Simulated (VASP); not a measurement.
# BAs (F-43m) in VASP: elastic constants with PBEsol

Aim: the elastic constants of BAs with PBEsol.

Program: VASP 6.6.1. These are calculated values, not measurements. Logs are shortened: lines on timing, memory, paths and dates and some standing lists are left out, and cuts for length are marked.

## Step 1: Starting point

Symmetry: F-43m, No. 216, cubic system. The conventional cell has a = 4.768 Å, b = 4.768 Å, c = 4.768 Å, α = 90.00°, β = 90.00°, γ = 90.00°. Around B (site symmetry -43m) lie 4 As at 2.06 Å. Around As (site symmetry -43m) lie 4 B at 2.06 Å.

## Step 2: Elastic constants, PBEsol

INCAR reads:

```
SYSTEM = BAs
PREC     = Accurate       ! precision mode
ENCUT    = 600            ! plane-wave cutoff, eV
EDIFF    = 1E-8           ! SCF threshold, eV
ISMEAR   = 0              ! smearing method
SIGMA    = 0.05           ! smearing width, eV
LREAL    = .FALSE.        ! projectors in reciprocal space
LASPH    = .TRUE.         ! aspherical terms in the spheres
NELM     = 100            ! most SCF steps
ALGO     = Fast           ! electronic algorithm
ISIF     = 3              ! what is computed and relaxed
LWAVE    = .FALSE.        ! write WAVECAR
LCHARG   = .FALSE.        ! write CHGCAR
GGA      = PS             ! functional
IBRION   = 6              ! ionic algorithm
NFREE    = 2            
POTIM    = 0.015          ! step
NSW      = 1              ! ionic steps
```

KPOINTS reads:

```
regular mesh
0
G
  12 12 12
  0 0 0
```

POSCAR reads:

```
BAs
1.0
    0.0000000000      2.3839417728      2.3839417728
    2.3839417728      0.0000000000      2.3839417728
    2.3839417728      2.3839417728      0.0000000000
B As
1 1
Direct
    0.0000000000      0.0000000000      0.0000000000
    0.7500000000      0.7500000000      0.7500000000
```

Potentials or basis: VASP PAW PBE potentials, release 64 (B, As).

Started as:

```
cat potpaw_PBE.64/B/POTCAR potpaw_PBE.64/As/POTCAR > POTCAR
mpirun -np 1 vasp_std > vasp.out
```

OUTCAR:

```text
SYSTEM = BAs
   PREC = Accurate
   ENCUT = 600
   EDIFF = 1E-8
   ISMEAR = 0
   LREAL = .FALSE.
   LASPH = .TRUE.
   NELM = 100
   ISIF = 3
   GGA = PS
   IBRION = 6
   NFREE = 2
   POTIM = 0.015
   NSW = 1

 ion  position               nearest neighbor table
   1  0.000  0.000  0.000-   2 2.06   2 2.06   2 2.06   2 2.06
   2  0.750  0.750  0.750-   1 2.06   1 2.06   1 2.06   1 2.06

  LATTYP: Found a face centered cubic cell.
 ALAT       =     4.7678835456

  Lattice vectors:

 A1 = (   0.0000000000,   2.3839417728,   2.3839417728)
 A2 = (   2.3839417728,   0.0000000000,   2.3839417728)
 A3 = (   2.3839417728,   2.3839417728,   0.0000000000)

Analysis of symmetry for initial positions (statically):
=====================================================================
 Subroutine PRICEL returns:
 Original cell was already a primitive cell.

 Routine SETGRP: Setting up the symmetry group for a
 face centered cubic supercell.

 Subroutine GETGRP returns: Found 24 space group operations
 (whereof 24 operations were pure point group operations)
 out of a pool of 48 trial point group operations.

The static configuration has the point symmetry T_d .

Analysis of symmetry for dynamics (positions and initial velocities):
=====================================================================
 Subroutine PRICEL returns:
 Original cell was already a primitive cell.

 Routine SETGRP: Setting up the symmetry group for a
 face centered cubic supercell.

 Subroutine GETGRP returns: Found 24 space group operations
 (whereof 24 operations were pure point group operations)
 out of a pool of 48 trial point group operations.

The dynamic configuration has the point symmetry T_d .

 Subroutine INISYM returns: Found 24 space group operations
 (whereof 24 operations are pure point group operations),
 and found     1 'primitive' translations

----------------------------------------------------------------------------------------

                                     Primitive cell

  volume of cell :      27.0967

  direct lattice vectors                    reciprocal lattice vectors
     0.000000000  2.383941773  2.383941773    -0.209736666  0.209736666  0.209736666
     2.383941773  0.000000000  2.383941773     0.209736666 -0.209736666  0.209736666
     2.383941773  2.383941773  0.000000000     0.209736666  0.209736666 -0.209736666

  length of vectors
     3.371402787  3.371402787  3.371402787     0.363274562  0.363274562  0.363274562

  position of ions in fractional coordinates (direct lattice)
     0.000000000  0.000000000  0.000000000
     0.750000000  0.750000000  0.750000000

  ion indices of the primitive-cell ions
   primitive index   ion index
                 1           1
                 2           2

----------------------------------------------------------------------------------------

 KPOINTS: regular mesh

Automatic generation of k-mesh.
 Grid dimensions read from file:
 generate k-points for:   12   12   12

 Generating k-lattice:

[... 110 lines left out ...]
  free energy    TOTEN  =       -12.20464183 eV

  energy without entropy =      -12.20464183  energy(sigma->0) =      -12.20464183

------------------------ aborting loop because EDIFF is reached ----------------------------------------

  FORCE on cell =-STRESS in cart. coord.  units (eV):
  Direction    XX          YY          ZZ          XY          YZ          ZX
  --------------------------------------------------------------------------------------
  -------------------------------------------------------------------------------------
  Total        0.1474497      0.1474497      0.1474497     -0.0000000     -0.0000000     -0.0000000
  in kB        8.7184170      8.7184170      8.7184170     -0.0000000     -0.0000000     -0.0000000
  external PRESSURE =       8.7184170 kB  Pullay stress =       0.0000000 kB
[... 89 lines left out ...]
  FREE ENERGIE OF THE ION-ELECTRON SYSTEM (eV)
  ---------------------------------------------------
  free  energy   TOTEN  =       -12.1970328848 eV

  energy  without entropy=      -12.1970328848  energy(sigma->0) =      -12.19703288

[... ionic steps 4 to 14 ...]

--------------------------------------- Ionic step       15  -------------------------------------------

 number of electron       8.0000000 magnetization

------------------------ aborting loop because EDIFF is reached ----------------------------------------
[... 67 lines left out ...]
--------------------------------------- Ionic step       17  -------------------------------------------

 number of electron       8.0000000 magnetization

 Free energy of the ion-electron system (eV)
  ---------------------------------------------------
  ext. energy  EPLUGINS =         0.00000000
  ---------------------------------------------------
  free energy    TOTEN  =       -12.20274894 eV

  energy without entropy =      -12.20274894  energy(sigma->0) =      -12.20274894

 E-fermi :   6.4537     XC(G=0): -10.7555

 val. band max:        6.2127929682   @ k =   0.0000   0.0000   0.0000
 cond. band min:       7.1803876403   @ k =   0.0000   0.4167   0.4167
 fundamental gap:      0.9675946722
 Fermi energy:         6.4536871599

 k-point     1 :       0.0000    0.0000    0.0000
  band No.  band energies     occupation
      1      -9.3827      2.00000
      2       6.0005      2.00000
      3       6.1077      2.00000
      4       6.2128      2.00000
      5       9.2725      0.00000
      6       9.3525      0.00000
      7       9.4355      0.00000
      8      10.8614      0.00000
[... 243 lines left out ...]
 k-point    24 :      -0.4167    0.1667    0.0000
  band No.  band energies     occupation
      1      -6.1889      2.00000
      2      -2.3325      2.00000
      3       2.0765      2.00000
      4       3.7490      2.00000
      5       9.2800      0.00000
      6      11.6143      0.00000
      7      12.0777      0.00000
      8      15.2809      0.00000

 [... further k-points ...]

------------------------ aborting loop because EDIFF is reached ----------------------------------------

  FORCE on cell =-STRESS in cart. coord.  units (eV):
  Direction    XX          YY          ZZ          XY          YZ          ZX
  --------------------------------------------------------------------------------------
  -------------------------------------------------------------------------------------
  Total        0.1476587      0.1512930      0.1512930      0.0000000     -0.1177244      0.0000000
  in kB        8.7307730      8.9456648      8.9456648      0.0000000     -6.9608169      0.0000000
  external PRESSURE =       8.8740342 kB  Pullay stress =       0.0000000 kB
[... 17 lines left out ...]
  FREE ENERGIE OF THE ION-ELECTRON SYSTEM (eV)
  ---------------------------------------------------
  free  energy   TOTEN  =       -12.2027489396 eV

  energy  without entropy=      -12.2027489396  energy(sigma->0) =      -12.20274894

 INTERNAL STRAIN TENSORS FROM STRAINED CELLS
 ============================================

 INTERNAL STRAIN TENSOR FOR ION    1 for displacements in x,y,z  (eV/Angst):
          X           Y           Z          XY          YZ          ZX
  --------------------------------------------------------------------------------
  x     0.00000    -0.00000    -0.00000     0.00000    -7.84972    -0.00000
  y     0.00000     0.00000    -0.00000     0.00000    -0.00000    -7.84979
  z     0.00000     0.00000    -0.00000    -7.84988    -0.00000     0.00000

 INTERNAL STRAIN TENSORS FROM DISPLACED ATOMS
 ============================================

 INTERNAL STRAIN TENSOR FOR ION    1 for displacements in x,y,z  (eV/Angst):
          X           Y           Z          XY          YZ          ZX
  --------------------------------------------------------------------------------
  x     0.00000     0.00000     0.00000     0.00000    -7.84388     0.00000
  y    -0.00000     0.00000    -0.00000     0.00000     0.00000    -7.84388
  z     0.00000     0.00000     0.00000    -7.84388     0.00000     0.00000

 INTERNAL STRAIN TENSOR FOR ION    2 for displacements in x,y,z  (eV/Angst):
          X           Y           Z          XY          YZ          ZX
  --------------------------------------------------------------------------------
  x     0.00000     0.00000     0.00000     0.00000     7.84925     0.00000
  y    -0.00000     0.00000    -0.00000     0.00000     0.00000     7.84925
  z     0.00000     0.00000     0.00000     7.84925     0.00000     0.00000

 Eigenvectors and eigenvalues of the dynamical matrix
 ----------------------------------------------------

   1 f  =   20.861787 THz   131.078476 2PiTHz  695.874321 cm-1    86.277381 meV
             X         Y         Z           dx          dy          dz
      0.000000  0.000000  0.000000     0.000000    0.934822    0.000000
      3.575913  3.575913  3.575913     0.000000   -0.355117    0.000000
[... 21 lines left out ...]
   6 f/i=    0.000226 THz     0.001420 2PiTHz    0.007541 cm-1     0.000935 meV
             X         Y         Z           dx          dy          dz
      0.000000  0.000000  0.000000     0.000000    0.000000   -0.355117
      3.575913  3.575913  3.575913     0.000000    0.000000   -0.934822

--------------------------------------------------------------------------------------------------------

 ELASTIC MODULI CONTR FROM IONIC RELAXATION (kBar)
 Direction    XX          YY          ZZ          XY          YZ          ZX
 --------------------------------------------------------------------------------
 XX          -0.0000     -0.0000     -0.0000     -0.0000     -0.0000      0.0000
 YY          -0.0000     -0.0000     -0.0000     -0.0000     -0.0000     -0.0000
 ZZ          -0.0000     -0.0000     -0.0000     -0.0000     -0.0000      0.0000
 XY          -0.0000     -0.0000     -0.0000   -216.3783      0.0000      0.0000
 YZ          -0.0000     -0.0000     -0.0000      0.0000   -216.3783      0.0000
 ZX           0.0000     -0.0000      0.0000      0.0000      0.0000   -216.3783
 --------------------------------------------------------------------------------

 TOTAL ELASTIC MODULI (kBar)
 Direction    XX          YY          ZZ          XY          YZ          ZX
 --------------------------------------------------------------------------------
 XX        2800.1177    752.4171    752.4171      0.0000     -0.0000     -0.0000
 YY         752.4171   2800.1177    752.4171     -0.0000     -0.0000     -0.0000
 ZZ         752.4171    752.4171   2800.1177     -0.0000     -0.0000     -0.0000
 XY           0.0000     -0.0000     -0.0000   1505.0574      0.0000      0.0000
 YZ          -0.0000     -0.0000     -0.0000      0.0000   1505.0574      0.0000
 ZX          -0.0000     -0.0000     -0.0000      0.0000      0.0000   1505.0574
 --------------------------------------------------------------------------------
```

Wall time 6.2 min (1 thread of Intel Xeon 6975P-C (Granite Rapids), shared host); peak memory 0.38 GiB.

Results:

```
Elastic constants C11, C12, C44                         : 281, 76, 151 GPa
Voigt bulk modulus                                      : 144 GPa
Highest phonon frequency at Γ, LO-TO splitting left out : 696 cm⁻¹
```

Phonon frequencies in cm⁻¹ (negative: imaginary):
| q point | frequencies |
| --- | --- |
| (0.000, 0.000, 0.000) | 0 0 0 696 696 696 |

Elastic tensor in Voigt notation (GPa, in the Cartesian axes of the cell as first typed):
```
281  76  76   0   0   0
 76 281  76   0   0   0
 76  76 281   0   0   0
  0   0   0 151   0   0
  0   0   0   0 151   0
  0   0   0   0   0 151
```

Clamped-ion elastic tensor (GPa):
```
281  76  76   0   0   0
 76 281  76   0   0   0
 76  76 281   0   0   0
  0   0   0 172   0   0
  0   0   0   0 172   0
  0   0   0   0   0 172
```

Note on the elastic constants: the cell is under a pressure of 0.87 GPa, the mean of the first three numbers on the first "in kB" line of OUTCAR. By convention, VASP's IBRION = 6 tables give the curvature of the energy in logarithmic strain, while the moduli and stability follow from the slopes of stress against strain. In a stressed cell the two differ by the pressure in the nine constants of the upper-left block (C11, C12, …, C33). So 0.87 GPa was added to those nine, and the others, such as C44, are unchanged. That makes C11 281 GPa in place of 280, and the Voigt bulk modulus 144 GPa in place of 143. The table in the OUTCAR excerpt is as VASP printed it.

Caveat: the PAW data sets were made with another functional, which shifts forces and pressure a little.
